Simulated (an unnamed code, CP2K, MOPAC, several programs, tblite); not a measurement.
Energy against volume for Hg4S3O as one 8-atom ordering (P-43m) on the zincblende lattice, at fixed shape and fractional coordinates, computed by several methods (PBE and r2SCAN, where shown, with plane waves in the unnamed code); the cell shown is that of r2SCAN. With free coordinates or axes held, a curve is too stiff, and on another method's shape its minimum isn't the method's own volume. Space group P-43m (No. 215), cubic; conventional cell a = 5.746 Å, 23.71 Å³ an atom. Around O lie 4 Hg at 2.30 Å; around Hg lie 1 O at 2.30 Å and 3 S at 2.56 Å; around S lie 4 Hg at 2.56 Å. The cell comes from a prototype generator: it can be a known phase or a hypothetical one. Spin polarisation is off. Energies count from each curve's lowest point; fits are third-order Birch-Murnaghan.

```cif
data_structure
_symmetry_space_group_name_H-M 'P-43m'
_symmetry_Int_Tables_number 215
_cell_length_a 5.7456
_cell_length_b 5.7456
_cell_length_c 5.7456
_cell_angle_alpha 90.000
_cell_angle_beta 90.000
_cell_angle_gamma 90.000
_cell_volume 189.68
loop_
_atom_site_label
_atom_site_type_symbol
_atom_site_symmetry_multiplicity
_atom_site_Wyckoff_symbol
_atom_site_fract_x
_atom_site_fract_y
_atom_site_fract_z
_atom_site_occupancy
O1 O 1 a 0.00000 0.00000 0.00000 1
Hg1 Hg 4 e 0.76888 0.76888 0.76888 1
S1 S 3 c 0.50000 0.50000 0.00000 1
```

PM7 (MOPAC), on the shape of the cell shown, as a cluster of 64 atoms at the zone centre:

| V (Å³/atom) | E (meV/atom) |
| --- | --- |
| 20.865 | 0.00 |
| 22.287 | 31.74 |
| 23.710 | 110.50 |
| 25.132 | 222.42 |
| 26.555 | 355.73 |

The lowest point is an end point, so the minimum isn't bracketed.

PBE/SZV (CP2K), on the shape of the cell shown:
```
V (Å³/atom)  E (meV/atom)
     20.865        183.09
     22.287         61.64
     23.710          7.08
     25.132          0.00
     26.555         27.08
```
V₀ = 24.66 Å³ an atom and B₀ = 74 GPa.

GFN2-xTB (tblite), on the shape of the cell shown, as a cluster of 64 atoms at the zone centre:
```csv
V (Å³/atom),E (meV/atom)
20.865,188.62
22.287,108.98
23.710,55.40
25.132,20.85
26.555,0.00
```
The lowest point is an end point, so the minimum isn't bracketed.

PBE, on the shape of its own relaxed cell:

| V (Å³/atom) | E (meV/atom) |
| --- | --- |
| 23.081 | 17.48 |
| 23.818 | 4.10 |
| 24.554 | 0.00 |
| 25.291 | 3.63 |
| 26.028 | 13.74 |

V₀ = 24.55 Å³ an atom and B₀ = 56 GPa.

r2SCAN, on the shape of its own relaxed cell:
```
V (Å³/atom)  E (meV/atom)
     22.287         19.77
     22.998          4.64
     23.710          0.00
     24.421          4.17
     25.132         15.74
```
V₀ = 23.71 Å³ an atom and B₀ = 66 GPa.

Wall time of the runs, where recorded: PBE single point in the unnamed code (5 runs, 8 atoms), 4.1 to 4.4 s each on 2 threads; r2SCAN single point in the unnamed code (5 runs, 8 atoms), 9.5 to 10 s each on 2 threads. They ran on Arm Neoverse V2. The hosts were shared, so the times are rough. The unnamed code was a development build.
